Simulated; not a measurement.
These are results of DFT PBE, scalar-relativistic, plane waves, PAW, not measurements. Settings: cutoff 420 eV, Γ-centred meshes spaced at most about 0.3 Å⁻¹, and about 0.25 Å⁻¹ or finer for metals (2π included), Gaussian smearing. Spin is collinear in cells that carry moments; the others ran without spin or lost their moments.

These are static total energies at zero pressure.

Two relaxed structures of InRuF4:

1. (no moments) Space group I4/mcm (No. 140), tetragonal, a = 5.407 Å, c = 13.425 Å. In has 8 F at 3.03 Å (long against the sum of covalent radii); around Ru lie 6 F at 1.99–2.01 Å; around F on a site of symmetry 4 lie 1 Ru at 1.99 Å, 5 F at 2.73–2.83 Å and 4 In at 3.03 Å; F on a site of symmetry m2m has 2 Ru at 2.01 Å.

2. (parallel moments up to 1.7 μB) Space group I4/mcm (No. 140), tetragonal, a = 6.443 Å, c = 11.574 Å. Around In lie 8 F at 2.90 Å (long against the sum of covalent radii); around Ru lie 4 F at 1.92 Å; F has 1 Ru at 1.92 Å, 2 F at 2.71–2.72 Å and 2 In at 2.90 Å.

Problem. Which would you expect to be lower, and how large is the difference?

Solution. Cell 1 is lower, by 34 meV/atom. Cell 1 has space group I4/mcm (No. 140), 16.4 Å³/atom and no gap on its mesh; cell 2 has space group I4/mcm (No. 140), 20.0 Å³/atom and a gap of 0.67 eV. Counting F atoms around In and Ru (those within 1.25 times the shortest such distance or 1.15 times the sum of covalent radii, 1.27 where that leaves under three; a plus sign parts nearer from farther groups; the shortest distance is added where it exceeds 1.18 times the sum of covalent radii), cell 1 has In 8+4 from 3.0 Å, Ru 6 and cell 2 has In 8 from 2.9 Å, Ru 4. Their magnetic states differ too. The denser one is the lower, and pressure would at first widen the difference. Both come from invented guesses. The lowest form computed is the arrangement of cell 1 with parallel moments up to 0.6 μB (I4/mcm), 16 meV/atom below it.

No dispersion correction is applied, so the spacing and binding between layers, chains or molecules are poorly described (I4/mcm at 16.4 Å³/atom, I4/mcm at 20.0 Å³/atom), and this can change margins and order among such cells. Kohn–Sham gaps at this level usually fall short of measured ones. The magnetic state reached may not be the lowest. Cells relaxed within their symmetry can be saddle points. Some candidate types were left out of the draw beforehand, so a known form may be missing.
